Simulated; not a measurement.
The structure comes from a relaxation in the same program, started in the fluorite type, and has space group Fm-3m. Whether it is a known phase or the ground state wasn't checked.

An input for NbTe2: DFT, PBE, all-electron LAPW, scalar-relativistic.

Command: `dft run input.yaml --threads 1 --pin off --max-ram 3072MiB --backend cpu --events-out ev --progress --plain --runs-dir out` The run took 54 s on 1 thread of Intel(R) Xeon(R) Platinum 8488C (Sapphire Rapids), on a shared host.

```yaml
crystal:
  lattice:
    - [0.0, 3.4328801883, 3.4328801883]
    - [3.4328801883, 0.0, 3.4328801883]
    - [3.4328801883, 3.4328801883, 0.0]
  atoms:
    - { symbol: Nb, position: [0.0, 0.0, 0.0] }
    - { symbol: Te, position: [0.25, 0.25, 0.25] }
    - { symbol: Te, position: [0.75, 0.75, 0.75] }
kpoints:
  mp_grid: { grid: [9, 9, 9] }
  band_path:
    path:
      - [0.0, 0.0, 0.0]
      - [0.5, 0.0, 0.5]
      - [0.625, 0.25, 0.625]
      - [0.375, 0.375, 0.75]
      - [0.0, 0.0, 0.0]
      - [0.5, 0.5, 0.5]
      - [0.5, 0.25, 0.75]
      - [0.5, 0.0, 0.5]
    npoints: 14
scf:
  occupations: { method: fermi_dirac, width: 0.03 }
hamiltonian:
  xc: pbe
  pseudopotentials: { kind: all_electron, lapw: { basis_error: 0.001 } }
output:
  forces: true
  stress: true
  eigenvalues: true
  fatbands: true
  populations: true
  dos: { projected: true, de: 0.2, e_range: [-14, 8] }
```

Set-up and iterations as logged by the program (the results part is left out, to be predicted):

```
Nb: projections on atomic orbitals take those of the free atom 1s2 2s2 2p6 3s2 3p6 3d10 4s2 4p6 4d4 5s1, of charge +0.00 (hamiltonian.pseudopotentials.projection_atoms)
Te: projections on atomic orbitals take those of the free atom 1s2 2s2 2p6 3s2 3p6 3d10 4s2 4p6 4d10 5s2 5p4, of charge +0.00 (hamiltonian.pseudopotentials.projection_atoms)
LAPW: plane waves up to 7.367 Å⁻¹, error target 1.0e-3 eV per atom; small_component_spin mean_spin; Nb in spheres of 1.474 Å, 23 of its electrons in bands, Dirac shells []; Te in spheres of 1.499 Å, 24 of its electrons in bands, Dirac shells []
Engine: dft
Pseudopotentials: kind: all_electron
Pseudopotential: Nb, LAPW, valence charge 23, Koelling and Harmon's equation, gaussian nucleus
Pseudopotential: Te, LAPW, valence charge 24, Koelling and Harmon's equation, gaussian nucleus
Functional definition: PBE
  parameter kappa = 0.804
  parameter beta = 0.06672455060314922
  exchange = pbe_x(kappa = kappa, mu = beta*pi^2/3)
  correlation = pbe_c(beta = beta)
Crystal: 3 atoms, lattice volume = 80.911 Å³
Basis set: ecut = 206.78329494777682 eV, 537 PW (Γ), exchange–correlation at level 2
Bands: 43, of which v1, the nominal top of the filled ones, is band 36 counted from 1 (35 counted from 0)
Symmetry: 48 space group operations
Space group: Fm-3m (ITA 225), of the structure as read, at distance tolerance 4.3e-5 Å
k-points: 35 of 729
Non-local potential: Nb, projectors of the file, none
Non-local potential: Te, projectors of the file, none
Initial density: superposition of atomic densities (chi_scale 0.1, normalization cell, long waves kept (reshape's long-wave potential 0.00 eV rms))
Initial wavefunctions: plane waves of lowest kinetic energy (no species holds an atomic orbital)
Functional: x = pbe(κ = 0.804, μ = 0.2195149727645171), c = pbe(β = 0.06672455060314922)
iter 1 solved again at ethr=2.69e-3 eV; its pass at ethr=1.00e-1 eV (dr2=1.91e0 eV) is discarded
SCF iter   1: F=—  HF=-473715.045660 eV  |F-HF|=—  |Δ(HF+E_count)|=         —  Δρ=3.57e-2  dr2=1.91e0  ethr=2.69e-3  ⟨swp⟩=2.1  Hψ=9776  notcnv=0
SCF iter   2: F=—  HF=-473714.116427 eV  |F-HF|=—  |Δ(HF+E_count)|=   9.29e-1  Δρ=2.20e-2  dr2=5.61e-1  ethr=2.69e-3  ⟨swp⟩=2.1  Hψ=4729  notcnv=0
SCF iter   3: F=—  HF=-473714.374500 eV  |F-HF|=—  |Δ(HF+E_count)|=   2.58e-1  Δρ=8.49e-3  dr2=1.12e-1  ethr=7.90e-4  ⟨swp⟩=2.7  Hψ=4604  notcnv=0
iter 4 solved again at ethr=4.52e-6 eV; its pass at ethr=1.57e-4 eV (dr2=3.21e-3 eV) is discarded
SCF iter   4: F=—  HF=-473714.345441 eV  |F-HF|=—  |Δ(HF+E_count)|=         —  Δρ=1.57e-3  dr2=3.21e-3  ethr=4.52e-6  ⟨swp⟩=2.0  Hψ=7822  notcnv=0
the basis was enlarged: its passes take 200.6 KiB over the memory plan, 1 of 1 planned eigensolver slots
SCF iter   5: F=—  HF=-473714.342140 eV  |F-HF|=—  |Δ(HF+E_count)|=   3.30e-3  Δρ=6.65e-4  dr2=6.45e-4  ethr=4.52e-6  ⟨swp⟩=3.0  Hψ=4789  notcnv=0
SCF iter   6: F=—  HF=-473714.342131 eV  |F-HF|=—  |Δ(HF+E_count)|=   9.87e-6  Δρ=4.36e-4  dr2=4.16e-4  ethr=9.09e-7  ⟨swp⟩=2.8  Hψ=4534  notcnv=0
SCF iter   7: F=—  HF=-473714.342041 eV  |F-HF|=—  |Δ(HF+E_count)|=   8.91e-5  Δρ=1.48e-4  dr2=4.60e-5  ethr=5.85e-7  ⟨swp⟩=2.0  Hψ=4490  notcnv=0
SCF iter   8: F=—  HF=-473714.342047 eV  |F-HF|=—  |Δ(HF+E_count)|=   5.86e-6  Δρ=2.75e-5  dr2=1.12e-6  ethr=6.48e-8  ⟨swp⟩=2.5  Hψ=4522  notcnv=0
SCF iter   9: F=-473714.342049 eV  HF=-473714.342048 eV  |F-HF|=6.87e-8  |Δ(HF+E_count)|=   1.20e-6  Δρ=7.53e-6  dr2=7.13e-8  ethr=1.58e-9  ⟨swp⟩=3.0  Hψ=4780  notcnv=0
```

Spin polarisation is left out, and whether a magnetic state lies lower isn't shown here.

Task: What pressure will this run report?

Result: 0.02 GPa (positive in compression).

Task: Is there a band gap?

Result: none: with an odd electron count and no spin polarisation the bands can't all be full, a metal in this set-up (spin order or a larger cell could open a gap).
